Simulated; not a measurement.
A crystal relaxed with r2SCAN has space group I-42m (No. 121) and a = 5.781 Å, c = 11.543 Å.

```csv
atom,site,x,y,z
Al,4d,0.0000,0.5000,0.2500
As,8i,0.2369,0.7631,0.3696
Al,2b,0.5000,0.5000,0.0000
Xx,2a,0.0000,0.0000,0.0000
```

r2SCAN gives an indirect gap of 1.88 eV, from Γ to M; the least direct gap is 1.91 eV at Γ. The lowest empty level at Γ lies only 23 meV higher, so the place of the conduction bottom isn't settled. HSE06 gives an indirect gap of 2.16 eV, from Γ to M; the least direct gap is 2.18 eV at Γ. The lowest empty level at Γ lies only 21 meV higher, so the place of the conduction bottom isn't settled. Meshes: r2SCAN 6×6×6, HSE06 4×4×4.

**Question.** Which element is Xx?
A. Tl
B. In
C. Ga
D. B

**Answer.** B. Xx is In: Al3InAs4, ordered on the zincblende lattice (I-42m) with 8 atoms a cell. Around Al lie 4 As at 2.47 Å; around As lie 3 Al at 2.45–2.47 Å and 1 In at 2.63 Å; around Al lie 4 As at 2.45 Å; around In lie 4 As at 2.63 Å.

No spin polarisation. The prototype was imposed, so other structures may be more stable.

No spin-orbit coupling is included; it can move band edges with weight on the heavy atoms by tenths of an eV.

Time and hardware: 6 timed runs behind this (inputs of 8 atoms) needed 14 s to 2.9 min of wall time each (median 34 s), on 4 threads of Arm Neoverse V2. For example: r2SCAN single point, 14 s; HSE06 single point, 2.9 min. The times give a sense of scale, and aren't a controlled comparison. The hosts were shared, so the times are rough. The program was a development build.
